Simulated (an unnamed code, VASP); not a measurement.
## One calculation of RbCl, two programs

The input INCAR:

```
SYSTEM = RbCl
  PREC = Accurate
  ENCUT = 520
  EDIFF = 1E-6
  ISMEAR = 0
  SIGMA = 0.02
  LREAL = .FALSE.
  LASPH = .TRUE.
  NELM = 60
  ALGO = Fast
  ISIF = 2
  LWAVE = .FALSE.
  LCHARG = .FALSE.
  GGA = PE
  NBANDS = 15
```

File KPOINTS:

```
Automatic mesh
0
G
  6 6 6
  0 0 0
```

File POSCAR:

```
RbCl
1.0
    0.0000000000      3.7606000000      3.7606000000
    3.7606000000      0.0000000000      3.7606000000
    3.7606000000      3.7606000000      0.0000000000
Rb Cl
1 1
Direct
    0.0000000000      0.0000000000      0.0000000000
    0.2500000000      0.2500000000      0.2500000000
```

Input for the unnamed code:

```yaml
crystal:
  lattice:
    - [0.0, 3.7606, 3.7606]
    - [3.7606, 0.0, 3.7606]
    - [3.7606, 3.7606, 0.0]
  atoms:
    - { symbol: Rb, position: [0.0, 0.0, 0.0] }
    - { symbol: Cl, position: [0.25, 0.25, 0.25] }
basis:
  ecutwfc: 420
kpoints:
  mp_grid: { grid: [6, 6, 6] }
hamiltonian:
  xc: pbe
scf:
  occupations: { method: gaussian, width: 0.02 }
output:
  forces: true
  stress: true
  eigenvalues: true
  write_density: true
  write_potential: true
  elf: true
  volumetric_format: npy
```

Alike in both runs: task single point; functional PBE; k mesh 6 × 6 × 6; occupations gaussian, width 0.02 eV; no spin polarisation.

|  | VASP | unnamed code |
| --- | --- | --- |
| version | VASP 6.6.1 | unnamed code |
| potentials or method | VASP PAW PBE potentials, release 64 (Rb_sv, Cl) | scalar-relativistic, plane waves, PAW |
| plane-wave cutoff (eV) | 520 | 420 |
| valence electrons in the cell | 16 | 16 |

The unnamed code gave:

| Item | Value |
| --- | --- |
| gap on the k mesh at the Fermi level (eV) | 4.38 |
| least direct gap on the mesh (eV) | 4.48 |
| pressure (GPa) | -0.3 |

Problem. Estimate VASP's values.

Solution. gap on the k mesh at the Fermi level (eV): 4.39; least direct gap on the mesh (eV): 4.48; pressure (GPa): -0.3.

The unnamed code warned: «xc_potential_rough_in_thin_density».

A k mesh can miss the band edges. PBE gaps usually lie below the measured ones, often by a third to a half.

Time and hardware:

|  | unnamed code | VASP |
| --- | --- | --- |
| wall time | 4.9 s | not given |
| run on | 1 thread | 1 core |
| processor | Arm Neoverse N1 | Intel Xeon 6975P-C (Granite Rapids) |
| launch command | `dft run input.yaml --threads 1 --pin off --max-ram 1228MiB --backend cpu --events-out ev --progress --plain --runs-dir out` | `mpirun -np 1 vasp_std > vasp.out` |

Each run was timed once on a shared host, so it is rough. A time includes anything else that the run computed. The unnamed code was a development build. These times show the scale of the cost.
